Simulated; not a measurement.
BAs (F-43m) at 2 levels of theory

One geometry, relaxed with PBE; plane waves with PAW potentials, scalar-relativistic. No spin polarisation. Gaps are the least over mesh and band path; pressure is positive in compression.

```cif
data_structure
_symmetry_space_group_name_H-M 'F-43m'
_symmetry_Int_Tables_number 216
_cell_length_a 4.8089
_cell_length_b 4.8089
_cell_length_c 4.8089
_cell_angle_alpha 90.000
_cell_angle_beta 90.000
_cell_angle_gamma 90.000
_cell_volume 111.21
loop_
_atom_site_label
_atom_site_type_symbol
_atom_site_symmetry_multiplicity
_atom_site_Wyckoff_symbol
_atom_site_fract_x
_atom_site_fract_y
_atom_site_fract_z
_atom_site_occupancy
B1 B 4 d 0.25000 0.25000 0.75000 1
As1 As 4 b 0.50000 0.00000 0.00000 1
```

```json
{"level": "PBE", "cutoff (eV)": "420", "k mesh": "10×10×10", "gap (eV)": "1.20", "pressure (GPa)": "0.0"}
```

Q: What comes out on the same cell with r2SCAN?

A:
```json
{"level": "r2SCAN", "cutoff (eV)": "500", "k mesh": "10×10×10", "gap (eV)": "1.39", "pressure (GPa)": "-2.1"}
```

The cell was reached from a generator's guess, though it ends in a space group that the Crystallography Open Database lists for this formula.

Wall-clock times with 2 atoms in the input, where recorded: PBE cell relaxation, 4.1 s; PBE single point, 24 s; r2SCAN single point, 38 s. They ran on one thread of Arm Neoverse V1. The times give a sense of scale, and aren't a controlled comparison. The hosts were shared with other jobs. The program was a development build.
